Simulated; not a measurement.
GaBAs2 as one 4-atom ordering (R3m) on the zincblende lattice at its r2SCAN geometry, run at 2 levels of theory. Note: simulated data, non-magnetic, for a generated structure that need not be the stable one.

The HSE06 input:
```yaml
crystal:
  lattice:
    - [1.8475395949, 1.0666774824, 6.1299096604]
    - [-1.8475395949, 1.0666774824, 6.1299096604]
    - [0.0, -2.1333549649, 6.1299096604]
  atoms:
    - { symbol: B, position: [0.9981150893, -0.0018849107, -0.0018849107] }
    - { symbol: Ga, position: [0.4993012242, 0.4993012242, 0.4993012242] }
    - { symbol: As, position: [0.3668791447, 0.3668791447, 0.3668791447] }
    - { symbol: As, position: [0.8857045416, 0.8857045416, 0.8857045416] }
kpoints:
  mp_grid: { grid: [6, 6, 6] }
  band_path:
    path:
      - [0.0, 0.0, 0.0]
      - [-0.5, -0.5, -0.5]
      - [-0.5, -0.1868534372, -0.8131465628]
      - [-0.1868534372, 0.1868534372, -0.5]
      - [0.0, 0.0, -0.5]
      - [0.0, 0.3434267186, -0.3434267186]
      - [-0.3434267186, 0.0, -0.6565732814]
      - [-0.5, 0.0, -0.5]
    npoints: 1
hamiltonian:
  xc: hse06
scf:
  occupations: { method: fixed }
  n_extra_bands: 5
output:
  forces: true
  stress: true
  eigenvalues: true
```

Main results, then, where recorded, the levels near the gap in eV from the Fermi energy (columns number the bands from 0), one row a point of the path (Γ, T, H₂, H₀, L, S₀, S₂, F):
```
Crystal: 4 atoms, lattice volume = 72.482 Å³
Symmetry: 6 space group operations
Space group: R3m (ITA 160)
```
```
Basis set: ecut = 420 eV, 1425 PW (Γ), FFT grids on a1−a3, a2−a3, a3
Bands: 28, of which v1, the nominal top of the filled ones, is band 23 counted from 1 (22 counted from 0)
k-points: 32 of 216 (time reversal used)
Exchange kernel: α = 0.2500, screened, ω = 0.2079 Å⁻¹, Wigner–Seitz truncation, v(0) = 1046.4784 eV·Å³, q-mesh 6×6×6
hybrid outer 1: dexx = +1.580e-2 eV, tail = 1.07e-4 eV
hybrid outer 2: dexx = +1.462e-6 eV, tail = 4.90e-8 eV, Δε = 3.46e-3 eV, ΔF = 6.85e-3 eV/Å
hybrid outer 3: dexx = +6.767e-10 eV, tail = 7.55e-10 eV, Δε = 5.80e-5 eV, ΔF = 2.80e-5 eV/Å
Free energy (F): -13654.104255 eV
Fermi energy:    9.508649 eV
--- Forces (eV/Å), atoms counted from 1 ---
  atom   1  B       0.00000      0.00000      0.04958
  atom   2  Ga      0.00000      0.00000    -0.01902
  atom   3  As      0.00000      0.00000    -0.14795
  atom   4  As      0.00000      0.00000      0.11737
--- Stress (GPa, compression-positive) ---
       -0.116873       0.000000       0.000000
        0.000000      -0.116873       0.000000
        0.000000       0.000000       0.105441
  P = ⅓ Tr σ = -0.0428 GPa (-0.428 kbar)
```
```tsv
band_20	band_21	band_22	band_23	band_24	band_25
-0.876	0.000	0.000	1.084	2.642	3.337
-2.277	-0.521	-0.521	1.229	3.415	4.016
-5.163	-3.883	-3.115	2.497	2.674	5.712
-5.163	-3.883	-3.115	2.497	2.674	5.712
-4.718	-3.968	-2.410	1.732	3.159	5.011
-5.071	-4.020	-3.124	2.168	4.090	4.312
-5.071	-4.020	-3.124	2.168	4.090	4.312
-4.291	-2.226	-1.700	1.113	1.452	1.964
```

HSE06 gives a direct gap of 1.08 eV at Γ. The lowest empty level at F lies only 29 meV higher, so the place of the conduction bottom isn't settled.

PBE0. Against the first input these blocks differ (the band path and keys that only write files left aside):
```yaml
hamiltonian:
  xc: pbe0
```

```
Basis set: ecut = 420 eV, 1425 PW (Γ), FFT grids on a1−a3, a2−a3, a3
Bands: 28, of which v1, the nominal top of the filled ones, is band 23 counted from 1 (22 counted from 0)
k-points: 32 of 216 (time reversal used)
hybrid outer 1: dexx = +2.206e-2 eV, tail = 1.43e-4 eV
hybrid outer 2: dexx = +3.358e-6 eV, tail = 8.16e-8 eV, Δε = 3.57e-3 eV, ΔF = 3.25e-3 eV/Å
hybrid outer 3: dexx = +9.397e-10 eV, tail = 1.06e-9 eV, Δε = 8.92e-5 eV, ΔF = 3.49e-5 eV/Å
Free energy (F): -13654.118550 eV
Fermi energy:    9.188142 eV
--- Forces (eV/Å), atoms counted from 1 ---
  atom   1  B       0.00000      0.00000      0.05140
  atom   2  Ga      0.00000      0.00000    -0.01179
  atom   3  As      0.00000      0.00000    -0.13803
  atom   4  As      0.00000      0.00000      0.09841
--- Stress (GPa, compression-positive) ---
       -0.299945       0.000000       0.000000
        0.000000      -0.299945       0.000000
        0.000000       0.000000      -0.072461
  P = ⅓ Tr σ = -0.2241 GPa (-2.241 kbar)
```
```tsv
band_20	band_21	band_22	band_23	band_24	band_25
-0.871	0.000	0.000	1.725	3.279	4.004
-2.305	-0.538	-0.538	1.875	4.066	4.705
-5.257	-3.940	-3.161	3.156	3.339	6.425
-5.257	-3.940	-3.161	3.156	3.339	6.425
-4.801	-4.023	-2.455	2.398	3.819	5.707
-5.162	-4.080	-3.170	2.824	4.775	4.999
-5.162	-4.080	-3.170	2.824	4.775	4.999
-4.347	-2.250	-1.727	1.760	2.109	2.608
```

The PBE0 gap is direct at Γ: 1.72 eV. The lowest empty level at F lies only 35 meV higher, so the place of the conduction bottom isn't settled. The mean stress, -0.2 GPa, is small, and the program warns that its thresholds are loose for a hybrid's stress.

Totals of different functionals can't be compared.

The runs are scalar-relativistic, without spin-orbit coupling.

Wall-clock times with 4 atoms in the input: PBE band structure, 9.1 s; PBE relaxation, 44 s; r2SCAN relaxation, 70 s; PBE0 single point, 4.7 min; HSE06 single point, 4.8 min. They ran on 2 threads of Arm Neoverse V2. Launch command: `dft run input.yaml --threads 2 --pin off --max-ram 2211MiB --backend cpu --events-out ev --progress --plain --runs-dir out`. The times give a sense of scale, and aren't a controlled comparison. The hosts were shared, and the program was a development build.
